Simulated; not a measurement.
# Ca3PN: a strain scan

Computed with an electronic-structure code (DFT PBEsol, scalar-relativistic, plane waves, PAW, unless a step's input says otherwise).

## (1) Starting point

It takes space group Pm-3m (No. 221, cubic). Conventional cell: a = 4.730 Å, b = 4.730 Å, c = 4.730 Å, α = 90.00°, β = 90.00°, γ = 90.00°. Ca (site symmetry 4/mmm) is surrounded by 2 N at 2.37 Å and 4 P at 3.34 Å. P (site symmetry m-3m) is surrounded by 12 Ca at 3.34 Å. N (site symmetry m-3m) has 6 Ca at 2.37 Å as nearest neighbours.

Structure file:

```
CELL_PARAMETERS angstrom
4.73000 0.00000 0.00000
0.00000 4.73000 0.00000
0.00000 0.00000 4.73000
ATOMIC_POSITIONS crystal
Ca 0.00000 0.50000 0.50000
Ca 0.50000 0.00000 0.50000
Ca 0.50000 0.50000 0.00000
P 0.00000 0.00000 0.00000
N 0.50000 0.50000 0.50000
```

The cell is taken as given, not relaxed at this level.

## (2) Zero of the scan

The input, input.yaml:

```yaml
crystal:
  lattice:
    - [4.73, 0.0, 0.0]
    - [0.0, 4.73, 0.0]
    - [0.0, 0.0, 4.73]
  atoms:
    - { symbol: Ca, position: [0.0, 0.5, 0.5] }
    - { symbol: Ca, position: [0.5, 0.0, 0.5] }
    - { symbol: Ca, position: [0.5, 0.5, 0.0] }
    - { symbol: P, position: [0.0, 0.0, 0.0] }
    - { symbol: "N", position: [0.5, 0.5, 0.5] }
basis:
  ecutwfc: 420
kpoints:
  mp_grid: { grid: [6, 6, 6] }
hamiltonian:
  xc: pbesol
scf:
  occupations: { method: gaussian, width: 0.05 }
output:
  forces: true
  stress: true
  eigenvalues: true
```

The run is started by

```
$ dft run input.yaml --threads 1 --pin off --max-ram 1228MiB --backend cpu --events-out ev --progress --plain --runs-dir out
```

Q: Estimate wall time and peak memory on 1 thread of an Arm CPU, shared host.

About 3.5 s, with a peak of 0.34 GiB.
